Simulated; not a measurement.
## Notes on K₂Se

```
Se K
1.0
     3.01527    5.22260    0.00000
    -3.01527    5.22260    0.00000
     0.00000    0.00000    8.27640
Se K
2 4
Direct
  0.33330 0.33340 0.25000
  0.66660 0.66670 0.75000
  0.00000 0.00000 0.00000
  0.00000 0.00000 0.50000
  0.66670 0.66660 0.25000
  0.33340 0.33330 0.75000
```

The numbers come from plane-wave PAW DFT: PBE, no spin polarisation, 420 eV, 5×5×3 Γ-centred k points, fermi-dirac occupations (width 0.1 eV). Nothing was relaxed.

**Question.** How is the charge shared?

**Answer.** Bader charges in e: K +0.78, Se -1.56. In the mean K gives up most and Se takes most.

**Question.** What is the formation energy?

**Answer.** -0.92 eV an atom against the elements' usual phases (free molecules for gases, crystals otherwise, with no correction for O₂ or N₂), so it is bound against them; other compounds may still compete. Relaxing would lower it.

**Question.** What is the band gap?

**Answer.** The gap is 0.86 eV, direct at the points sampled.

**Question.** Describe some of the short contacts.

**Answer.** Se–K at 3.48 Å: least valence density 0.07 e/Å³ and ELF 0.05 there, a closed-shell (ionic or weak) contact. K–K at 4.05 Å: least valence density 0.01 e/Å³ and ELF 0.01 there, so no covalent bond. Both are smooth PAW fields, read partly inside the augmentation spheres.

**Question.** Are the atoms at rest?

**Answer.** The forces vanish by the symmetry of the sites.

**Question.** What is the character of the valence top and the conduction bottom?

**Answer.** Within 0.7 eV of the edges, the states project mainly on Se p (93 %) below the gap and on K s (71 %) above it.

**Question.** What does the stress say?

**Answer.** The pressure is -2.7 GPa (compression positive), so with the atoms held at these fractions the cell would first shrink. The principal stresses -3.3, -3.3, -1.7 GPa differ, so its shape would change too.

Origin: a known structure type with other elements, at an estimated volume, so it need not be a known compound.

Run time: the run behind this (6 atoms in its input) took 43 s of wall time on one thread (processor not recorded). The program was a development build.
